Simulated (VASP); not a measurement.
# Hf (Fm-3m) in VASP: electric field gradients with PBE

Aim: the electric field gradients of Hf with PBE.

All numbers are computed with VASP 6.6.1; they aren't measurements. Logs are shortened: lines on timing, memory, paths and dates and some standing lists are left out, and cuts for length are marked.

## 1. The undisturbed crystal

The structure is cubic, space group Fm-3m (No. 225). The conventional cell has a = 4.485 Å, b = 4.485 Å, c = 4.485 Å, α = 90.00°, β = 90.00°, γ = 90.00°. Around Hf (site symmetry m-3m) lie 12 Hf at 3.17 Å.

This isn't the form of Hf at room conditions, which is hcp.

## 2. Electric field gradients, PBE (xy shear strain of +1.5 %, PAW files)

Contents of INCAR:

```
PREC = Accurate
ENCUT = 520
EDIFF = 1E-8
ISMEAR = -1
SIGMA = 0.05
LREAL = False
LASPH = True
NELM = 80
ALGO = Normal
ISIF = 2
LWAVE = False
LCHARG = False
GGA = PE
LEFG = True
NBANDS = 11
```

Contents of KPOINTS:

```
regular mesh
0
Gamma
  13 13 13
```

Contents of POSCAR:

```
Hf
1.0
    0.0168180128      2.2424017020      2.2424017020
    2.2424017020      0.0168180128      2.2424017020
    2.2592197148      2.2592197148      0.0000000000
Hf
1
Direct
    0.0000000000      0.0000000000      0.0000000000
```

Potentials or basis: VASP PAW PBE potentials, release 64 (Hf_pv).

Run with:

```bash
$ cat potpaw_PBE.64/Hf_pv/POTCAR > POTCAR
$ mpirun -np 1 vasp_std > vasp.out
```

OUTCAR:

```text
PREC = Accurate
   ENCUT = 520
   EDIFF = 1E-8
   ISMEAR = -1
   LREAL = False
   LASPH = True
   NELM = 80
   ISIF = 2
   GGA = PE

 ion  position               nearest neighbor table
   1  0.000  0.000  0.000-

  LATTYP: Found a body centered orthorhombic cell.
 ALAT       =     3.1474506375
 B/A-ratio  =     1.0151133502
 C/A-ratio  =     1.4249003148

  Lattice vectors:

 A1 = (   2.2424017020,   0.0168180128,  -2.2424017020)
 A2 = (  -2.2424017020,  -0.0168180128,  -2.2424017020)
 A3 = (   0.0168180128,   2.2424017020,   2.2424017020)

Analysis of symmetry for initial positions (statically):
=====================================================================
 Subroutine PRICEL returns:
 Original cell was already a primitive cell.

 Routine SETGRP: Setting up the symmetry group for a
 body centered orthorhombic supercell.

 Subroutine GETGRP returns: Found  8 space group operations
 (whereof  8 operations were pure point group operations)
 out of a pool of  8 trial point group operations.

The static configuration has the point symmetry D_2h.

Analysis of symmetry for dynamics (positions and initial velocities):
=====================================================================
 Subroutine PRICEL returns:
 Original cell was already a primitive cell.

 Routine SETGRP: Setting up the symmetry group for a
 body centered orthorhombic supercell.

 Subroutine GETGRP returns: Found  8 space group operations
 (whereof  8 operations were pure point group operations)
 out of a pool of  8 trial point group operations.

The dynamic configuration has the point symmetry D_2h.

 Subroutine INISYM returns: Found  8 space group operations
 (whereof  8 operations are pure point group operations),
 and found     1 'primitive' translations

----------------------------------------------------------------------------------------

                                     Primitive cell

  volume of cell :      22.5500

  direct lattice vectors                    reciprocal lattice vectors
     0.016818013  2.242401702  2.242401702    -0.224660166  0.224660166  0.222975214
     2.242401702  0.016818013  2.242401702     0.224660166 -0.224660166  0.222975214
     2.259219715  2.259219715  0.000000000     0.221315349  0.221315349 -0.222975214

  length of vectors
     3.171279494  3.171279494  3.195019161     0.388152452  0.388152452  0.384290143

  position of ions in fractional coordinates (direct lattice)
     0.000000000  0.000000000  0.000000000

  ion indices of the primitive-cell ions
   primitive index   ion index
                 1           1

----------------------------------------------------------------------------------------

 KPOINTS: regular mesh

Automatic generation of k-mesh.
 Grid dimensions read from file:
 generate k-points for:   13   13   13

 Generating k-lattice:

  Cartesian coordinates                     Fractional coordinates (reciprocal lattice)
    -0.017281551  0.017281551  0.017151940     0.076923077 -0.000000000  0.000000000
     0.017281551 -0.017281551  0.017151940    -0.000000000  0.076923077  0.000000000
     0.017024258  0.017024258 -0.017151940     0.000000000  0.000000000  0.076923077

  Length of vectors
     0.029857881  0.029857881  0.029560780

  Shift w.r.t. Gamma in fractional coordinates (k-lattice)
     0.000000000  0.000000000  0.000000000

 Subroutine IBZKPT returns following result:
 ===========================================

 Found    343 irreducible k-points:

 Following reciprocal coordinates:
            Coordinates               Weight
  0.000000  0.000000  0.000000      1.000000
  0.076923  0.000000  0.000000      4.000000
  0.153846  0.000000  0.000000      4.000000
  0.230769  0.000000  0.000000      4.000000
  0.307692  0.000000  0.000000      4.000000
  0.384615 -0.000000  0.000000      4.000000
[... 16 lines left out ...]
  0.384615  0.153846  0.000000      4.000000
  0.461538  0.153846  0.000000      4.000000
 [... further k-points ...]
   k-points           NKPTS =    343   k-points in BZ     NKDIM =    343   number of bands    NBANDS=     11
   number of dos      NEDOS =    301   number of ions     NIONS =      1
   total plane-waves  NPLWV =  13824
   dimension x,y,z NGX =    24 NGY =   24 NGZ =   24
   dimension x,y,z NGXF=    48 NGYF=   48 NGZF=   48
   ions per type =               1
   NGX,Y,Z   is equivalent  to a cutoff of  12.58, 12.58, 12.49 a.u.
   NGXF,Y,Z  is equivalent  to a cutoff of  25.16, 25.16, 24.98 a.u.
 SYSTEM =  unknown system
   PREC   = accura    normal or accurate (medium, high low for compatibility)
   ISTART =      0    job   : 0-new  1-cont  2-samecut
   ICHARG =      2    charge: 1-file 2-atom 10-const
   ISPIN  =      1    spin polarized calculation?
   LNONCOLLINEAR =      F non collinear calculations
   LSORBIT =      F    spin-orbit coupling
   LASPH  =      T    aspherical Exc in radial PAW
   ENCUT  =  520.0 eV  38.22 Ry    6.18 a.u.   5.90  5.90  5.94*2*pi/ulx,y,z
   NELM   =     80;   NELMIN=  2; NELMDL= -5     # of ELM steps
   EDIFF  = 0.1E-07   stopping-criterion for ELM
   LREAL  =      F    real-space projection
   EDIFFG = 0.1E-06   stopping-criterion for IOM
   NSW    =      0    number of steps for IOM
   IBRION =     -1    ionic relax: 0-MD 1-quasi-New 2-CG
   NFREE  =      0    steps in history (QN), initial steepest desc. (CG)
   ISIF   =      2    stress and relaxation
   ISYM   =      2    0-nonsym 1-usesym 2-fastsym
   POTIM  = 0.5000    time-step for ionic-motion
   TEBEG  =    0.0;   TEEND  =   0.0 temperature during run
   PSTRESS=    0.0 pullay stress
   NELECT =      10.0000    total number of electrons
   NUPDOWN=      -1.0000    fix difference up-down
   EMIN   =  10.00;   EMAX   =-10.00  energy-range for DOS
   EFERMI =   0.00;   METHOD = LEGACY
   ISMEAR =    -1;   SIGMA  =   0.05  broadening in eV -4-tet -1-fermi 0-gaus
   EFERMI_NEDOS =   21; number of points for ismear=-14 and -15
   IALGO  =     38    algorithm
   IMIX   =      4    mixing-type and parameters
     AMIX     =   0.40;   BMIX     =  1.00
     AMIX_MAG =   1.60;   BMIX_MAG =  1.00
  volume/ion in A,a.u.               =      22.55       152.17
  Fermi-wavevector in a.u.,A,eV,Ry     =   1.248417  2.359165 21.205281  1.558544
  Thomas-Fermi vector in A             =   2.382504
   LORBIT       =      0    0 simple, 1 ext, 2 COOP (PROOUT), +10 PAW based schemes
   GGA     = PE    functional components
   LHFCALC =     F    Hartree Fock is set to
   AEXX    =    0.0000 exact exchange contribution
   IVDW    =     0    specifies the selected vdW correction
   LEPSILON=     F    determine dielectric tensor
   LRPA    =     F    only Hartree local field effects (RPA)
 non-spin polarized calculation
  energy-cutoff  :      520.00
  volume of cell :       22.55
 maximum number of plane-waves:       620
   NGX = 11   NGY = 11   NGZ = 11

 number of electron      10.0000000 magnetization

 number of electron       9.9999999 magnetization

 Free energy of the ion-electron system (eV)
  ---------------------------------------------------
  ext. energy  EPLUGINS =         0.00000000
  ---------------------------------------------------
  free energy    TOTEN  =        -9.85823974 eV

  energy without entropy =       -9.84601935  energy(sigma->0) =       -9.85212955

 E-fermi :   4.6768     XC(G=0): -11.2495

 val. band max:        4.6745211739   @ k =  -0.2308   0.3846   0.2308
 cond. band min:       4.6785104724   @ k =  -0.1538   0.1538   0.4615
 fundamental gap:      0.0039892986
 Fermi energy:         4.6767637256

 k-point     1 :       0.0000    0.0000    0.0000
  band No.  band energies     occupation
      1     -25.3676      2.00000
      2     -25.3571      2.00000
      3     -25.3459      2.00000
      4      -2.4974      2.00000
      5       5.9716      0.00000
      6       6.0811      0.00000
      7       6.2036      0.00000
      8       8.8505      0.00000
      9       8.8512      0.00000
     10      15.9735      0.00000
     11      17.7265      0.00000
[... 309 lines left out ...]
 k-point    24 :       0.4615    0.1538    0.0000
  band No.  band energies     occupation
      1     -26.0478      2.00000
      2     -25.5535      2.00000
      3     -25.5158      2.00000
      4       1.5662      2.00000
      5       4.2636      1.99948
      6       5.3846      0.00000
      7       6.5548      0.00000
      8      10.6782      0.00000
      9      10.9934      0.00000
     10      14.1542      0.00000
     11      17.5820      0.00000

 [... further k-points ...]

------------------------ aborting loop because EDIFF is reached ----------------------------------------

  FORCE on cell =-STRESS in cart. coord.  units (eV):
  Direction    XX          YY          ZZ          XY          YZ          ZX
  --------------------------------------------------------------------------------------
  -------------------------------------------------------------------------------------
  Total       -0.0555804     -0.0555804     -0.0583892     -0.1474636      0.0000000      0.0000000
  in kB       -3.9489943     -3.9489943     -4.1485618    -10.4773069      0.0000000      0.0000000
  external PRESSURE =      -4.0155168 kB  Pullay stress =       0.0000000 kB

 VOLUME and BASIS-vectors are now :
 -----------------------------------------------------------------------------
  energy-cutoff  :      520.00
  volume of cell :       22.55
      direct lattice vectors                 reciprocal lattice vectors
     0.016818013  2.242401702  2.242401702    -0.224660166  0.224660166  0.222975214
     2.242401702  0.016818013  2.242401702     0.224660166 -0.224660166  0.222975214
     2.259219715  2.259219715  0.000000000     0.221315349  0.221315349 -0.222975214

 POSITION                                       TOTAL-FORCE (eV/Angst)
 -----------------------------------------------------------------------------------
      0.00000      0.00000      0.00000        -0.000000      0.000000      0.000000
 -----------------------------------------------------------------------------------
    total drift:                               -0.000000      0.000000     -0.000000

  FREE ENERGIE OF THE ION-ELECTRON SYSTEM (eV)
  ---------------------------------------------------
  free  energy   TOTEN  =        -9.8582397387 eV

  energy  without entropy=       -9.8460193513  energy(sigma->0) =       -9.85212955

 Electric field gradients (V/A^2)
---------------------------------------------------------------------
 ion       V_xx      V_yy      V_zz      V_xy      V_xz      V_yz
---------------------------------------------------------------------
   1       0.356     0.356    -0.711   -12.451    -0.001    -0.001
---------------------------------------------------------------------

 Electric field gradients after diagonalization (V/A^2)
 (convention: |V_zz| > |V_xx| > |V_yy|)
----------------------------------------------------------------------
 ion       V_xx      V_yy      V_zz     asymmetry (V_yy - V_xx)/ V_zz
----------------------------------------------------------------------
   1     -12.096    -0.711    12.807       0.889
----------------------------------------------------------------------

           NMR quadrupolar parameters

 Cq : quadrupolar parameter    Cq=e*Q*V_zz/h
 eta: asymmetry parameters     (V_yy - V_xx)/ V_zz
 Q  : nuclear electric quadrupole moment in mb (millibarn)
----------------------------------------------------------------------
 ion       Cq(MHz)       eta       Q (mb)
----------------------------------------------------------------------
   1       0.031       0.889       1.000
----------------------------------------------------------------------
```

Run time: 21 s. Hardware: 1 thread of Intel Xeon 6975P-C (Granite Rapids), shared host; peak memory 0.2 GiB.

What came out:

| Property | Result |
| --- | --- |
| Free energy | -9.8582 eV |
| Pressure | -0.4 GPa |
| Band gap on the k mesh | none (metal or under the smearing width) |

Electric field gradients, principal values (V/Å²):
| atom | Vxx | Vyy | Vzz |
| --- | --- | --- | --- |
| 1 Hf | -0.711 | -12.096 | 12.807 |

Spin-orbit coupling is left out, which matters for the levels of Hf.
